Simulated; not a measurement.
Below is a relaxed structure of RbAlH4. The cell was found from a structure generator's guess, not taken from experiment.

Method: DFT PBE, scalar-relativistic, plane waves, PAW. Cutoff 420 eV, Γ-centred mesh, Gaussian smearing, no spin polarisation.

```yaml
crystal:
  lattice:
    - [1.60690, -9.28340, 0.00000]
    - [1.60690, 9.28340, 0.00000]
    - [0.00000, 0.00000, 6.73837]
  atoms:
    - { symbol: Rb, position: [0.50000, 0.50000, 0.50000] }
    - { symbol: Al, position: [0.50000, 0.50000, 0.00000] }
    - { symbol: H, position: [0.41276, 0.58724, 0.00000] }
    - { symbol: H, position: [0.58724, 0.41276, 0.00000] }
    - { symbol: H, position: [0.00000, 0.00000, 0.82923] }
    - { symbol: H, position: [0.00000, 0.00000, 0.17077] }
```

Formation energies are uncorrected and refer to the elements' standard structures at the same level (H₂ as a molecule).

Question: Find its symmetry and describe it.

Answer: Cmmm (No. 65). Conventional cell: a = 3.214 Å, b = 18.567 Å, c = 6.738 Å. Rb has 4 H at 2.74 Å, 2 Rb at 3.21 Å and 2 Al at 3.37 Å; around Al lie 2 H at 1.62 Å, 4 H at 1.98 Å, 2 Al at 3.21 Å and 2 Rb at 3.37 Å; around H on a site of symmetry m2m lies 1 Al at 1.62 Å; around H on a site of symmetry mm2 lie 2 Al at 1.98 Å, 1 H at 2.30 Å, 4 H at 2.56 Å and 2 Rb at 2.74 Å.

Question: How far does it lie from the elements in energy?

Answer: +0.100 eV/atom. The separate elements lie lower, so it is unstable against them.

Question: Is it a metal?

Answer: No, the gap on the 8×8×4 mesh is 2.03 eV.

The last run used an 8×8×4 mesh (in the run's order of axes) for its 6-atom cell and Gaussian smearing of 0.02 eV. Weakly bound directions are ill-defined at this level, which has no dispersion term. Kohn–Sham gaps at this level usually fall short of measured ones. With hydrogen, zero-point motion can shift formation energies by some tens of meV/atom. Symmetry constrained the relaxation, so the result can be a saddle point.

Wall-clock times with 6 atoms in the input, where recorded: PBE single point, 1.2 s; PBE cell relaxation (4 runs), 11 to 66 s each. They ran on one thread of Intel Xeon 6975P-C (Granite Rapids). Launch command: `dft run input.yaml --threads 1 --pin off --max-ram 2048MiB --backend cpu --events-out ev --progress --plain --runs-dir out`. The times give a sense of scale, and aren't a controlled comparison. The hosts were shared with other jobs. The program was a development build.
